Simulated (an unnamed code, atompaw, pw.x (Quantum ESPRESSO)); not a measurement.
# What a changed setting does to a pw.x run (fcc W)

Potential: PAW, atompaw 4.2.0.5, PBEsol; core [Kr] 4d10 4f14, reference 5s2 5p6 5d4 6s1 6p1; waves: 5s (bound): rc 1.40 bohr; 6s (bound): rc 2.30 bohr; 5p (bound): rc 1.60 bohr; 6p (bound): rc 2.30 bohr; 5d (bound): rc 2.30 bohr; 5d channel at 1.3 Ry: rc 2.30 bohr; local part: bessel scheme, radius 1.85 bohr; core correction: smooth core density matched at 1.40 bohr; augmentation: sinc compensation charge, radius 2.20 bohr; PAW radius 2.30 bohr; waves and projectors: custom polynom vanderbiltortho.

The reference run (k-mesh 14³, cutoffs 60/600 Ry, Fermi–Dirac 0.01 Ry, mixing_beta 0.4, conv_thr 1e-9, no spin) gives -0.44 GPa at 15.995 Å³/atom, where all-electron LAPW gives 0.14 GPa. This run, with its own iteration cap, changes conv_thr to 1.0, a wrong or extreme entry chosen on purpose.

```
&control
  calculation='scf', prefix='x', pseudo_dir='./', outdir='./tmp', tstress=.true., disk_io='none'
/
&system
  ibrav=0, nat=1, ntyp=1, ecutwfc=60, ecutrho=600, nbnd=15,
  occupations='smearing', smearing='fd', degauss=0.01
/
&electrons
  conv_thr=1, mixing_beta=0.4, electron_maxstep=70
/
ATOMIC_SPECIES
W 1.0 W.UPF
CELL_PARAMETERS angstrom
  0.00000000 1.99979164 1.99979164
  1.99979164 0.00000000 1.99979164
  1.99979164 1.99979164 0.00000000
ATOMIC_POSITIONS crystal
W 0.0000 0.0000 0.0000
K_POINTS automatic
14 14 14 0 0 0
```

```bash
pw.x < W.scf.in > W.scf.out
```

Task: How does the run end?

Result: It converges in 1 iterations; the free energy moves by +308.0 meV/atom and the pressure by -356.15 GPa. The result is not a property of the crystal.

```
Message from routine setup:
     using ibrav=0 with symmetry is DISCOURAGED, use correct ibrav instead
     lattice parameter (alat)  =       5.3444  a.u.
     unit-cell volume          =     107.9396 (a.u.)^3
     number of electrons       =        14.00
     number of Kohn-Sham states=           15
     kinetic-energy cutoff     =      60.0000  Ry
     charge density cutoff     =     600.0000  Ry
     scf convergence threshold =      1.0E+00
     Exchange-correlation= SLA PW PSX PSC
     number of k points=   104  Fermi-Dirac smearing, width (Ry)=  0.0100
     iteration #  1     ecut=    60.00 Ry     beta= 0.40
     the Fermi energy is    21.5587 ev
!    total energy              =    -750.76185429 Ry
     estimated scf accuracy    <       0.08001670 Ry
     smearing contrib. (-TS)   =      -0.00472514 Ry
     The total energy is F=E-TS. E is the sum of the following terms:
     one-electron contribution =     -10.16506719 Ry
     hartree contribution      =      18.62107650 Ry
     xc contribution           =     -21.22002840 Ry
     ewald contribution        =    -118.89640834 Ry
     one-center paw contrib.   =    -619.09670173 Ry
     convergence has been achieved in   1 iterations
          total   stress  (Ry/bohr**3)                   (kbar)     P=    -3565.95
     Message from routine punch:
     Nothing written, as per user request (disk_io='none')
```

The run took about 8.3 s on one core of a shared host (Intel(R) Xeon(R) Platinum 8488C, 96 threads, 744 GiB, load 51).

The version of Quantum ESPRESSO was 7.5.
